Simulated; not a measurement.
The elements of this relaxed trial crystal are hidden behind letters.

```
lattice vectors (Å)
   3.2681    0.0000    0.0000
   0.0000    3.2681    0.0000
   0.0000    0.0000    9.2410
fractional positions
X 0.5000 0.5000 0.0000
Z 0.0000 0.0000 0.7244
Z 0.0000 0.0000 0.2756
Z 0.5000 0.5000 0.5000
Q 0.5000 0.0000 0.8383
Q 0.0000 0.5000 0.1617
Q 0.5000 0.0000 0.3883
Q 0.0000 0.5000 0.6117
```

Level of theory: DFT PBE, scalar-relativistic, plane waves, PAW. Cutoff 420 eV, Γ-centred 8×8×4 mesh (8-atom cell), Gaussian smearing of 0.02 eV, no spin polarisation.

| Quantity | Value |
| --- | --- |
| Space group | P-4m2 (No. 115) |
| Conventional cell | a = 3.268 Å, c = 9.241 Å |
| Volume per atom | 12.34 Å³ |
| Density | 3.80 g/cm³ |
| Energy over the elements | −1.222 eV/atom |
| Gap on the 8×8×4 mesh of the 8-atom cell | 2.08 eV |

Energies are uncorrected and count from the elements' standard states at the same level.

Task: X is a d-block element of period 5, Z is a p-block element of period 3 and Q is a p-block element of period 2. Which elements are they?

Result: X = Y, Z = Al, Q = N, so the formula is YAl3N4. Density times volume gives a mean mass of 3.80 × 12.34/1.6605 = 28.2 u per atom, and this set has 28.2 u. Y has 4 N at 2.21 Å; around Al on a site of symmetry 2mm lie 4 N at 1.94 Å; N on its first site has 2 Al at 1.94 Å and 2 Y at 2.21 Å; 2 more sites not described. Other sets within the hints have nearly the same mass, so mass alone doesn't settle it; this one was computed.

Kohn–Sham gaps at this level usually fall short of measured ones. A structure relaxed within its symmetry needn't be a true minimum.

Wall-clock times with 8 atoms in the input, where recorded: PBE single point, 2.2 s; PBE cell relaxation (2 runs), 15 to 19 s each. They ran on one thread of AMD EPYC 9R45 (Zen 5). Launch command: `dft run input.yaml --threads 1 --pin off --max-ram 2560MiB --backend cpu --events-out ev --progress --plain --runs-dir out`. The times give a sense of scale, and aren't a controlled comparison. The hosts were shared, so the times are rough. The program was a development build.
